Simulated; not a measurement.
Computed with DFT PBE, scalar-relativistic, plane waves, PAW. Settings: cutoff 420 eV, Γ-centred meshes spaced at most about 0.3 Å⁻¹, and about 0.25 Å⁻¹ or finer for metals (2π included), Gaussian smearing. No spin polarisation.

These are static total energies at zero pressure.

Compare these two cells of ZnTe₃O, each relaxed at this level.

A.

```
CELL_PARAMETERS angstrom
4.86717 0.00000 0.00000
0.00000 4.86717 0.00000
0.00000 0.00000 4.86717
ATOMIC_POSITIONS crystal
Zn 0.00000 0.00000 0.00000
Te 0.00000 0.50000 0.50000
Te 0.50000 0.50000 0.00000
Te 0.50000 0.00000 0.50000
O 0.50000 0.50000 0.50000
```

B.

```
CELL_PARAMETERS angstrom
5.21803 0.00000 0.00000
0.00000 5.21803 0.00000
0.00000 0.00000 5.21803
ATOMIC_POSITIONS crystal
Zn 0.00000 0.00000 0.00000
Te 0.50000 0.00000 0.00000
Te 0.00000 0.50000 0.00000
Te 0.00000 0.00000 0.50000
O 0.50000 0.50000 0.50000
```

**Question.** Which placement of the atoms is lower in energy, and by how much?

**Answer.** A is lower, by 0.70 eV/atom. The two share one framework of sites and differ in which element sits where. A has the antiperovskite type, space group Pm-3m (No. 221), 23.1 Å³/atom and no gap on its mesh; B has the antiperovskite type, space group Pm-3m (No. 221), 28.4 Å³/atom and no gap. Counting O or Te atoms around Zn (for each partner element, those within 1.25 times its shortest distance or 1.15 times the sum of covalent radii, where it is the nearest in units of that sum or under 1.3; the shortest distance is added where it is long for a bond), A has Zn 12 from 3.4 Å and B has Zn 6. The denser one is the lower, and pressure would at first widen the difference. Even the lower one lies +0.25 eV/atom against the reference forms of the elements (uncorrected), so neither is stable at this level. In A, Zn is surrounded by 12 Te at 3.44 Å; Te is surrounded by 2 O at 2.43 Å, 4 Zn at 3.44 Å and 8 Te at 3.44 Å; O is surrounded by 6 Te at 2.43 Å. In B, around Zn lie 6 Te at 2.61 Å; around Te lie 2 Zn at 2.61 Å, 4 O at 3.69 Å and 8 Te at 3.69 Å; O has 12 Te at 3.69 Å (long contacts). Both come from invented guesses. The lowest form computed isn't among them: it has space group P6/mmm (No. 191), 25.2 Å³/atom and lies 0.35 eV/atom below the best shown.

These runs have no spin–orbit coupling, which can matter for Te.
